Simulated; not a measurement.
Computed with an electronic-structure code, DFT PBE, scalar-relativistic, plane waves, PAW. All cells share a 420 eV cutoff and Γ-centred k meshes spaced at most about 0.3 Å⁻¹ (about 0.25 or finer for metals, 2π included). No spin polarisation.

Temperature and zero-point effects are left out.

Question: Which of these relaxed structures of Zr4B2S is the lowest in energy?
1.

```
CELL_PARAMETERS angstrom
6.00117 0.00000 0.00000
0.00000 3.47419 0.00000
-2.03575 0.00000 6.13948
ATOMIC_POSITIONS crystal
Zr 0.40380 0.00000 0.21192
Zr 0.90504 0.50000 0.21209
Zr 0.59190 0.00000 0.79113
Zr 0.09744 0.50000 0.79522
B 0.99644 0.00000 0.99984
B 0.49991 0.50000 0.99656
S 0.67549 0.50000 0.50325
```

2.

```
CELL_PARAMETERS angstrom
1.77128 1.02265 11.15322
-1.77128 1.02265 11.15322
0.00000 -2.04530 11.15322
ATOMIC_POSITIONS crystal
Zr 0.88394 0.88394 0.88394
Zr 0.70673 0.70673 0.70673
Zr 0.29327 0.29327 0.29327
Zr 0.11606 0.11606 0.11606
B 0.40793 0.40793 0.40793
B 0.59207 0.59207 0.59207
S 0.50000 0.50000 0.50000
```

3.

```
CELL_PARAMETERS angstrom
6.04115 0.00000 0.00000
0.00000 3.50807 0.00000
-1.98561 0.00000 5.85631
ATOMIC_POSITIONS crystal
Zr 0.26113 0.50000 0.27947
Zr 0.75874 0.00000 0.27683
Zr 0.73887 0.50000 0.72053
Zr 0.24126 0.00000 0.72317
B 0.50000 0.00000 0.50000
B 0.00000 0.50000 0.50000
S 0.00000 0.00000 0.00000
```

Answer: 3. The next of these, cell 2, lies 72 meV/atom higher. Forms: cell 3 P2/m; cell 2 R-3m; cell 1 Pm. Counting B or S atoms around Zr (for each partner element, those within 1.25 times its shortest distance or 1.15 times the sum of covalent radii, where it is the nearest in units of that sum or under 1.3; a slash parts the counts of unlike sites): cell 3 has Zr 4/5; cell 2 has Zr 3/6; cell 1 has Zr 4/5. All come from invented guesses.

Cells relaxed within their symmetry can be saddle points. Some types were kept out of the candidates beforehand, so the set may lack a known form.
